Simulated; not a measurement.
A generator proposed this cell of PdPtS3.

```yaml
crystal:
  lattice:
    - [4.42617, 0.00000, 0.00000]
    - [-2.21308, 3.83317, 0.00000]
    - [0.00000, 0.00000, 5.46430]
  atoms:
    - { symbol: Pd, position: [0.33333, 0.66667, 0.50000] }
    - { symbol: Pt, position: [0.66667, 0.33333, 0.00000] }
    - { symbol: S, position: [0.00000, 0.00000, 0.75525] }
    - { symbol: S, position: [0.00000, 0.00000, 0.24475] }
    - { symbol: S, position: [0.66667, 0.33333, 0.50000] }
```

Computed with an electronic-structure code, DFT PBE, scalar-relativistic, plane waves, PAW. Settings: cutoff 420 eV, Γ-centred mesh 6×6×4 on the computed 5-atom cell, Gaussian smearing of 0.10 eV; no spin polarisation.

The zero of energy is the elements' standard structures at the same level; no fitted shifts are applied.

Question: How far from equilibrium is it?

Answer: The pressure is -7.4 GPa (the mean over three directions, positive in compression), the largest force is 1.48 eV/Å, and the energy is +0.72 eV/atom against the elements. The shortest distance is 2.56 Å.

Question: Is it a good guess?

Answer: A rough one: relaxing gains about 0.50 eV/atom (the start's value is from the coarse mesh, so the gain is rough) in 27 ionic steps and ends at +0.21 eV/atom on the finer mesh. The symmetry stays P-6m2 (No. 187). The volume per atom grows by 21.0 %, from 18.5 to 22.4 Å³. The shortest distance goes from 2.56 Å (Pd–S) to 2.16 Å (S–S). The ratio c/a of the conventional cell changes by a factor of 1.80. Conventional cell: a = 3.874 Å, c = 8.631 Å. Around Pd lie 3 S at 2.24 Å; Pt has 6 S at 2.48 Å; S on a site of symmetry 3m is surrounded by 1 S at 2.16 Å and 3 Pt at 2.48 Å; 1 more site not described.

The last run used a 12×12×6 mesh (in the run's order of axes) for its 5-atom cell and Gaussian smearing of 0.10 eV. No dispersion correction is applied, so the spacing and binding between layers, chains or molecules are poorly described. Spin–orbit coupling, which can matter for Pt, is left out. The reference form of S is held partly by dispersion forces, which this level lacks. The relaxation can't lower the symmetry of the start, and the grade says only how near the guess is to its own end. Symmetry constrained the relaxation, so the result can be a saddle point. Another cell of PdPtS3 relaxed alike, in P-6m2, lies 95 meV/atom lower, so this cell isn't the stable form at this level.

Wall times with 5 atoms in the input, where recorded: PBE single point (3 runs), 4.8 to 22 s each; PBE cell relaxation (3 runs), 78 s to 2.1 min each. They ran on one thread of Arm Neoverse V2. Launch command: `dft run input.yaml --threads 1 --pin off --max-ram 2560MiB --backend cpu --events-out ev --progress --plain --runs-dir out`. The times give a sense of scale, and aren't a controlled comparison. The hosts were shared, and the program was a development build.
